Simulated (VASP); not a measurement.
W: single point with PBE

Crystal: W.

```
CELL_PARAMETERS angstrom
1.58332 -5.02261 0.00000
1.58332 5.02261 0.00000
0.00000 0.00000 4.19029
ATOMIC_POSITIONS crystal
W 0.09800 0.90200 0.91000
W 0.59800 0.40200 0.59000
W 0.90200 0.09800 0.09000
W 0.40200 0.59800 0.41000
```

The cell was built by a generator and needn't be a form met in nature.

```yaml
Program: VASP 6.6.1
Task: single point
Functional: PBE
Potentials_or_basis: VASP PAW PBE potentials, release 64 (W_sv)
Cutoff: 520 eV
k_mesh: 6 × 6 × 4
Occupations: gaussian, width 0.1 eV
Spin: no spin polarisation
```

* Pressure: 133.0 GPa
* Largest force: 19.544 eV/Å
* Band gap on the k mesh: none (metal or under the smearing width)

Forces in eV/Å, atoms in the order of the input:
```
W     0.000 -13.034  14.563
W     0.000 -13.034 -14.563
W     0.000  13.034 -14.563
W     0.000  13.034  14.563
```

Stress tensor (GPa, compression positive):
```
155.11   0.00   0.00
  0.00 108.42   0.00
  0.00   0.00 135.51
```

Levels at points of the mesh, in eV from the Fermi level:
| k point | band 25 | band 26 | band 27 | band 28 | band 29 | band 30 | band 31 | band 32 |
| --- | --- | --- | --- | --- | --- | --- | --- | --- |
| (0.00, 0.00, 0.00) | -1.75 | -0.52 | -0.03 | 0.39 | 1.14 | 1.59 | 1.61 | 1.75 |
| (0.50, 0.00, 0.00) | -0.62 | -0.62 | -0.49 | -0.49 | 0.64 | 0.64 | 1.26 | 1.26 |
| (0.50, 0.50, 0.00) | -2.07 | -0.70 | -0.05 | 0.25 | 0.32 | 0.77 | 1.42 | 4.03 |
| (0.00, 0.00, 0.50) | -2.46 | -2.46 | -2.07 | -2.07 | -0.81 | -0.81 | 3.19 | 3.19 |
| (0.50, 0.00, 0.50) | -0.55 | -0.55 | -0.39 | -0.39 | 1.07 | 1.07 | 1.34 | 1.34 |
| (0.50, 0.50, 0.50) | -2.40 | -2.40 | -2.06 | -2.06 | -0.56 | -0.56 | 3.18 | 3.18 |

Wall time 110 s on 1 thread of Intel(R) Xeon(R) Platinum 8259CL CPU @ 2.50GHz (Skylake/Cascade Lake), on a shared host, peak memory 0.24 GiB.

Caveat: the k mesh is coarse (spacing up to 0.37 Å⁻¹), so the values aren't converged; the pressure on the cell as given is tens of GPa; forces of over 1 eV/Å show positions far from the minimum, so gaps and moduli don't describe the material at rest. Spin-orbit coupling is left out, which matters for the levels of W.
